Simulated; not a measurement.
input.yaml

```yaml
crystal:
  lattice:
    - [5.6851641738, 0.0, 0.0]
    - [-2.8425820869, 4.9234965992, 0.0]
    - [0.0, 0.0, 3.5462886851]
  atoms:
    - { symbol: "Y", position: [0.0, 0.0, 0.0] }
    - { symbol: "Y", position: [0.3333333333, 0.6666666667, 0.5] }
    - { symbol: "Y", position: [0.6666666667, 0.3333333333, 0.5] }
hamiltonian:
  xc: r2scan
  pseudopotentials:
    kind: paw
    paw:
      "Y": "pseudopotentials/Y.paw"
basis:
  ecutwfc: 500
  fft_grid_basis: typed
kpoints:
  mp_grid: { grid: [9, 9, 12], shift: [0, 0, 0] }
magnetization:
  spin_polarized: false
scf:
  occupations: { method: fermi_dirac, width: 0.1 }
```

Output

```
Engine: dft, x86_64-unknown-linux-gnu
Pseudopotentials: kind: paw
Pseudopotential: Y, paw, valence charge 11, recommended cutoff 500 eV (meta_gga) 
Functional definition: r2SCAN
  parameter k0 = 0.174
  parameter k1 = 0.065
  parameter a1 = 4.9479
  exchange = r2scan_x(k0 = k0, k1 = k1, a1 = a1)
  correlation = r2scan_c
Crystal: 3 atoms, lattice volume = 99.264 Å³
Basis set: ecut = 500 eV, 2527 PW (Γ), exchange–correlation on 180×180×108 points (64 copies of the dense FFT grid, shifted against one another)
Bands: 21, of which v1, the nominal top of the filled ones, is band 17 counted from 1 (16 counted from 0)
Symmetry: 24 space group operations
Space group: P6/mmm (ITA 191), of the structure as read, at distance tolerance 4.6e-5 Å
k-points: 84 of 972
Non-local potential: Y, projectors of the file, l = 0: 3, l = 1: 2, l = 2: 2, l = 3: 1
PAW form: soft (Blöchl's): semilocal exchange-correlation on the pseudo side does not see the compensation charge
PAW frozen core: Y, regenerated for the run's functional (the file was generated under x = pbe(κ = 0.804, μ = 0.2195149727645171), c = pbe(β = 0.06672455060314922))
PAW one-centre angular grid: Y, 590 points (default); XC on 160 Gauss nodes
Initial density: superposition of atomic densities (neutral atoms: chi_scale 0, normalization atom), corrected by the library's trained network
Initial wavefunctions: pseudopotential atomic-orbital guess
Functional: x = r2scan, c = r2scan; τ floored in thin density (d = 2e-4 eV/Å³)
SCF iter   1: F=—  HF=-11578.984314 eV  |F-HF|=—  |Δ(HF+E_count)|=         —  Δρ=5.70e-3  dr2=3.31e-2  dr2_τ=5.69e-3  ethr=1.77e-3  ⟨swp⟩=4.5  Hψ=7279  notcnv=0
SCF iter   2: F=—  HF=-11579.063428 eV  |F-HF|=—  |Δ(HF+E_count)|=   7.91e-2  Δρ=3.88e-3  dr2=1.71e-2  dr2_τ=2.83e-4  ethr=1.00e-4  ⟨swp⟩=2.0  Hψ=3933  notcnv=0
SCF iter   3: F=—  HF=-11579.065078 eV  |F-HF|=—  |Δ(HF+E_count)|=   1.65e-3  Δρ=7.38e-4  dr2=8.32e-4  dr2_τ=1.17e-4  ethr=5.17e-5  ⟨swp⟩=2.0  Hψ=2901  notcnv=0
SCF iter   4: F=—  HF=-11579.065343 eV  |F-HF|=—  |Δ(HF+E_count)|=   2.65e-4  Δρ=2.67e-4  dr2=8.28e-5  dr2_τ=1.23e-5  ethr=2.52e-6  ⟨swp⟩=2.0  Hψ=2210  notcnv=0
SCF iter   5: F=—  HF=-11579.065347 eV  |F-HF|=—  |Δ(HF+E_count)|=   4.08e-6  Δρ=9.67e-5  dr2=1.21e-5  dr2_τ=3.86e-7  ethr=2.51e-7  ⟨swp⟩=1.7  Hψ=2492  notcnv=0
SCF iter   6: F=—  HF=-11579.065348 eV  |F-HF|=—  |Δ(HF+E_count)|=   1.32e-6  Δρ=2.03e-5  dr2=5.50e-7  dr2_τ=1.36e-8  ethr=3.67e-8  ⟨swp⟩=2.0  Hψ=2974  notcnv=0
SCF iter   7: F=-11579.065348 eV  HF=-11579.065348 eV  |F-HF|=1.52e-9  |Δ(HF+E_count)|=   1.24e-7  Δρ=3.30e-6  dr2=1.64e-8  dr2_τ=2.15e-10  ethr=3.03e-10  ⟨swp⟩=2.3  Hψ=3563  notcnv=0
SCF 1 converged in 7 iterations: F = -11579.065348 eV  dr2 = 1.64e-8
SCF converged after 7 iterations
Free energy (F): -11579.065348 eV
Harris-Foulkes:  -11579.065348 eV  (|F-HF|=1.52e-9)
Internal energy: -11578.888671 eV  (E = F + TS)
E sigma→0 (E₀):  -11578.977009 eV
Entropy (-TS):   -0.176677 eV (-58.892 meV/atom)
Fermi energy:    9.237914 eV
--- Per-component energies (eV) ---
  E_band       = -394.476683
  E_kinetic    = 911.610560
  E_local      = -1852.005395  (includes V_loc(G=0)·N_el)
  E_nonlocal   = 149.564825
  E_hartree    = 586.012463
  E_xc         = -501.865018
  E_vxc        = -663.135594  (∫ρ·V_xc dr)
  E_paw        = -8524.958270  (= ΣΔE_a)
  E_vpaw       = -148.817743  (= ΣTr[D̂ρ^β])
  E_aug_tail   = 0.000010  (compensation charges beyond the density's cutoff)
  E_vtau       = 36.281846  (kinetic-family band-sum trace: ∫τ·v_τ [+ j·A + Jᵃ·Aᵃ] dr)
  E_ewald      = -2346.785985
  E_core_change = -0.461860  (= ΣΔE_core)
  E_smearing   = -0.176677  (= −TS)
  E_closure    = -0.000000  (closes the sum)
  Σ components = -11579.065348   (vs F -11579.065348, Δ=0.00e0)
```

Command:

```sh
dft run input.yaml --threads 1 --pin off --max-ram 3584MiB --backend cpu --events-out ev --progress --plain --runs-dir out
```

On 1 thread of Intel(R) Xeon(R) Platinum 8259CL CPU @ 2.50GHz (Skylake/Cascade Lake) (shared host) this took about 24 s of wall time and 24 s of CPU time.
